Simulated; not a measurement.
Kick test of a cell of Ti2RuO6

The structure comes from a generated guess, relaxed at this level; another structure or a mixture of phases may lie lower.

Computed with DFT PBE, scalar-relativistic, plane waves, PAW. Settings: cutoff 420 eV, Γ-centred mesh 8×8×6 on the computed 9-atom cell, Gaussian smearing of 0.01 eV; no spin polarisation.

The cell below (9 atoms, space group C2 (No. 5)) is relaxed within its symmetry.

```cif
data_structure
_symmetry_space_group_name_H-M 'P 1'
_symmetry_Int_Tables_number 1
_cell_length_a 5.6389
_cell_length_b 5.6389
_cell_length_c 6.3092
_cell_angle_alpha 91.422
_cell_angle_beta 91.422
_cell_angle_gamma 61.392
_cell_volume 176.05
loop_
_atom_site_label
_atom_site_type_symbol
_atom_site_fract_x
_atom_site_fract_y
_atom_site_fract_z
_atom_site_occupancy
Ti1 Ti 0.47883 0.99425 0.66395 1
Ti2 Ti 0.00575 0.52117 0.33605 1
Ru1 Ru 0.50647 0.49353 0.00000 1
O1 O 0.83005 0.42725 0.13258 1
O2 O 0.40144 0.74789 0.78964 1
O3 O 0.76426 0.81166 0.48515 1
O4 O 0.18834 0.23574 0.51485 1
O5 O 0.57275 0.16995 0.86742 1
O6 O 0.25211 0.59856 0.21036 1
```

For the test it was strained at random (σ = 1.5 % a component), the atoms were moved at random (σ = 0.05 Å), and all was relaxed again on a coarse 4×4×4 mesh (in the run’s order of axes) with 0.20 eV smearing, with no symmetry imposed.

**Question.** Is the structure stable against such a distortion?

**Answer.** It returns, within 1 meV/atom of the unmoved cell on that mesh and with the same symmetry when read at 0.1 Å (P1 at 0.01 Å, so small strains and shifts remain). So it is stable against the distortions that fit this cell and that this random move excites. Modes that don't fit the cell aren't tested.

Wall time of the runs with 9 atoms in the input, where recorded: PBE single point, 5 s; PBE cell relaxation (2 runs), 67 s to 5 min each. They ran on 4 threads of Arm Neoverse V2. Launch command: `dft run input.yaml --threads 4 --pin off --max-ram 8192MiB --backend cpu --events-out ev --progress --plain --runs-dir out`. Each time covers all that its run computed. The hosts were shared, so the times are rough. The program was a development build.
